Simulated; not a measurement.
Input for the program (plane-wave DFT, PAW):

```yaml
crystal:
  lattice:
    - [4.3297112017, 0.0, 0.0]
    - [-2.1648556008, 3.7496398917, 0.0]
    - [0.0, 0.0, 32.0]
  atoms:
    - { symbol: La, position: [0.0, 0.0, 0.5047081028] }
    - { symbol: S, position: [0.3333333333, 0.6666666667, 0.5415792207] }
    - { symbol: Cl, position: [0.6666666667, 0.3333333333, 0.4537126765] }
  periodic: [true, true, false]
basis:
  ecutwfc: 420
kpoints:
  mp_grid: { grid: [6, 6, 1] }
  band_path:
    path:
      - [0, 0, 0]
      - [0.5, 0, 0]
      - [0.3333333333333, 0.3333333333333, 0]
      - [0, 0, 0]
    npoints: 8
hamiltonian:
  xc: pbe
  dispersion: d3bj
scf:
  occupations: { method: gaussian, width: 0.02 }
output:
  forces: true
  stress: true
  eigenvalues: true
  write_density: true
  write_potential: true
  elf: true
  volumetric_format: npy
efield:
  axis: 3
  amplitude: 0.2
```

Run as
```bash
dft run input.yaml --threads 2 --pin off --max-ram 5632MiB --backend cpu --events-out ev --progress --plain --runs-dir out
```

Level of theory: DFT PBE+D3(BJ), scalar-relativistic, plane waves, PAW.

Abridged output (final results; tables in files aren't shown):

```
SCF 1 converged in 11 iterations: F = -8238.689565 eV  dr2 = 7.19e-9
efield: sawtooth ramp at fractional position 0.7789 (kept from the solve that this one continues, or follows in the run), width 0.4375; the density the first Hamiltonian is built on has a dipole p = 0.012 e·Å; `efield.dipole_correction` is off, so that where the cell repeats along the axis the dipole's images put a field D = 4.16e-3 V/Å through it; the planar-averaged density in the ramp window peaks in size at 1.6e-7 e/Å³
WARN: The output density's exchange-correlation potential varies sharply where the density is thin. Do not read a vacuum level from v_tot or v_xc, or from such a field of the output density. On a cell that repeats whose density bears no net charge and no dipole along the vacuum's axis use v_es (v_loc + v_h of the components); under efield.dipole_correction with no amplitude use v_es + v_field, which holds any external_charges[].barrier, or the levels of the report's work_function block, which leave it out; under a non-zero efield.amplitude the vacuum is tilted and has no level; on a cell that repeats and bears such a dipole with no correction it is tilted too, and efield.dipole_correction wi ...
SCF converged after 11 iterations
Free energy (F): -8238.689565 eV
Harris-Foulkes:  -8238.689565 eV  (|F-HF|=3.52e-9)
Internal energy: -8238.689565 eV  (E = F + TS)
E sigma→0 (E₀):  -8238.689565 eV
Fermi energy:    -5.012644 eV
Dipole field:    D = 0.004163 V/Å  (p = 0.011951 e·Å, saw-weighted)
Work function:   not extracted (applied field tilts the vacuum); planar V_es + V_field profile in the machine report
Levels:          The Fermi level and band energies are counted from a zero that moves with the ramp; work functions are not
--- Per-component energies (eV) ---
  E_band       = -377.336540
  E_kinetic    = 459.419886
  E_local      = -22059.088906  (includes V_loc(G=0)·N_el)
  E_nonlocal   = 153.600465
  E_hartree    = 10746.080681
  E_xc         = -343.744618
  E_vxc        = -357.043244  (∫ρ·V_xc dr)
  E_paw        = -6676.983655  (= ΣΔE_a)
  E_vpaw       = -66.600480  (= ΣTr[D̂ρ^β])
  E_aug_tail   = 0.000092  (compensation charges beyond the density's cutoff)
  E_efield     = -0.002390  (sawtooth field / dipole correction)
  E_vefield    = 0.213612  (∫n·V_field dr)
  E_ewald      = 9482.528889
  E_disp       = -0.500009  (pairwise vdW)
  E_smearing   =  0.000000  (= −TS)
--- Forces (eV/Å), atoms counted from 1 ---
  atom   1  La     0.00000000     0.00000000     0.12919980
  atom   2  S      0.00000000     0.00000000    -0.06483442
  atom   3  Cl     0.00000000     0.00000000    -0.06435862
--- 2D stress c σ (N/m, compression-positive) ---
        0.000469       0.000000       0.000000
        0.000000       0.000469       0.000000
        0.000000       0.000000       0.000000
  P = ½ c Tr σ = 0.0005 N/m
--- Band table (eV; the first three rows of 7) ---
  k-point 0: bands = ["-37.6715", "-21.9723", "-21.2778", "-21.2778", "-20.4352", "-16.4566", "-9.4029", "-9.3341", "-9.3341", "-7.2748", "-7.2748", "-7.2293", "-3.0504", "-2.9135", "-2.9135", "-2.7678"]
  k-point 1: bands = ["-37.6636", "-21.9243", "-21.5283", "-21.3044", "-20.3269", "-16.3905", "-9.4736", "-9.2833", "-9.2330", "-7.4553", "-7.2491", "-7.0626", "-3.2205", "-2.9681", "-2.9036", "-2.8420"]
  k-point 2: bands = ["-37.6477", "-22.0693", "-21.5812", "-21.3568", "-20.3354", "-16.2354", "-9.5155", "-9.2522", "-9.2243", "-7.4823", "-7.1247", "-6.8495", "-3.2680", "-3.0229", "-2.9779", "-2.8857"]
```

The run converged.

Time: 10 s on 2 threads of AMD EPYC 7R43 64-Core Processor (Zen 3), with other jobs on the host, peak memory 0.65 GiB.

Spin-orbit coupling is left out, which matters for the bands of heavy elements. Empty f levels come out too low without a Hubbard U and can form the conduction band's edge or flat bands above it. The sheet is a generated trial structure of the 1T type, which may not exist.
